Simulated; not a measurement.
Method: DFT PBE, scalar-relativistic, plane waves, PAW. Settings: cutoff 420 eV, Γ-centred meshes spaced at most about 0.3 Å⁻¹, and about 0.25 Å⁻¹ or finer for metals (2π included), Gaussian smearing. No spin polarisation.

Temperature and zero-point effects are left out.

Question: Which of these relaxed structures of Ir₂Se₂S is the lowest in energy?
A.

```xyz
10
Lattice="3.1236 -1.8031 0.0000 3.1236 1.8031 0.0000 -0.0332 0.0000 18.5376" Properties=species:S:1:pos:R:3 pbc="T T T"
Ir    0.7983    0.0246   13.7099
Ir    0.8149   -0.0246    4.4411
Ir    4.9873   -0.0249    8.3163
Ir    4.9707    0.0249   17.5851
Se    4.9631    0.0244   12.5426
Se    4.9797   -0.0244    3.2738
Se    0.7961    0.0299   16.2025
Se    0.8127   -0.0299    6.9337
S     2.9119    0.0301    0.2076
S     2.8953   -0.0301    9.4764
```

B.

```xyz
5
Lattice="2.0658 1.1927 7.4257 -2.0658 1.1927 7.4257 0.0000 -2.3854 7.4257" Properties=species:S:1:pos:R:3 pbc="T T T"
Ir    0.0000    0.0000   17.9468
Ir    0.0000    0.0000    4.3303
Se    0.0000    0.0000   15.6330
Se    0.0000    0.0000    6.6440
S     0.0000    0.0000   11.1385
```

C.

```xyz
5
Lattice="3.7407 0.0000 0.0000 -1.8703 3.2395 0.0000 0.0000 0.0000 8.6375" Properties=species:S:1:pos:R:3 pbc="T T T"
Ir    1.8703    1.0798    4.3187
Ir    0.0000    2.1597    0.0000
Se    0.0000    0.0000    5.7177
Se    0.0000    0.0000    2.9198
S     1.8703    1.0798    0.0000
```

Answer: A. The next of these, C, lies 0.37 eV/atom higher. Forms: A Cc; C P-6m2; B R-3m. Counting S or Se atoms around Ir (for each partner element, those within 1.25 times its shortest distance or 1.15 times the sum of covalent radii, where it is the nearest in units of that sum or under 1.3; a slash parts the counts of unlike sites): A has Ir 4/6; C has Ir 3/6; B has Ir 4. Origin: A, invented, then shaken at random and relaxed again; B and C, invented.

For metals, differences of a few meV/atom aren't resolved. Weakly bound directions are ill-defined at this level, which has no dispersion term (Cc, P-6m2), and this can change margins and order among such cells. These runs have no spin–orbit coupling, which can matter for Ir. Cells relaxed within their symmetry can be saddle points. Some candidate types were left out of the draw beforehand, so a known form may be missing.
